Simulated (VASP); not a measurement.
Runs of VASP 6.6.1 on TiI2. It takes space group Fm-3m (No. 225, cubic). The conventional cell has a = 7.334 Å, b = 7.334 Å, c = 7.334 Å, α = 90.00°, β = 90.00°, γ = 90.00°. Ti (site symmetry m-3m) has 8 I at 3.18 Å as nearest neighbours. I (site symmetry -43m) has 4 Ti at 3.18 Å as nearest neighbours. The cell comes from a database or a generator and needn't be the stable form of this composition.

```tsv
potentials or basis	smearing	other keys	gap on the mesh (eV)	pressure (GPa)	relaxed volume (Å³/atom)
VASP PAW PBE potentials, release 54 (Ti, I)	fermi-dirac 0.05 eV	-	none	0.0	30.05
VASP PAW PBE potentials, release 64 (Ti_sv_GW, I_GW)	fermi-dirac 0.05 eV	-	none	0.0	29.94
VASP PAW PBE potentials, release 64 (Ti_pv, I)	fermi-dirac 0.05 eV	-	none	0.0	(a)
VASP PAW PBE potentials, release 64 (Ti_sv, I)	tetrahedron	ISMEAR = -5; SIGMA = 0.2; IBRION = 1; POTIM = 0.2	none	0.0	30.05
VASP PAW PBE potentials, release 54 (Ti_sv, I)	fermi-dirac 0.05 eV	-	none	0.0	30.14
VASP PAW PBE potentials, release 64 (Ti_sv, I)	fermi-dirac 0.05 eV	-	none	0.0	30.14
VASP PAW PBE potentials, release 64 (Ti, I)	fermi-dirac 0.05 eV	-	none	0.0	30.05
```

Alike in all rows: task relaxation of cell and atoms; level PBE; no spin polarisation; cell relaxed; k mesh 6 × 6 × 6; cutoff (eV) 600.

Task: Estimate the missing entries.

Result: (a) 30.13.

Caveats: semilocal functionals often make such compounds metallic where correlation or magnetic order opens a gap, which also shifts bond lengths; tetrahedron occupations give inexact forces and stress in metals (some runs).

A k mesh can miss the band edges, and the runs leave out spin-orbit coupling on I.

A gap of «none» marks a metal or a gap under the smearing width.

The runs don't all hold the same shells in valence.

Timing: 7 timed runs behind this (PBE cell relaxation; inputs of 3 atoms) took 45 s to 6.5 min of wall time each (median 56 s), on one MPI rank of Intel Xeon 6975P-C (Granite Rapids). Launch command: `mpirun -np 1 vasp_std > vasp.out`. The hosts were shared with other jobs, which can slow a run.
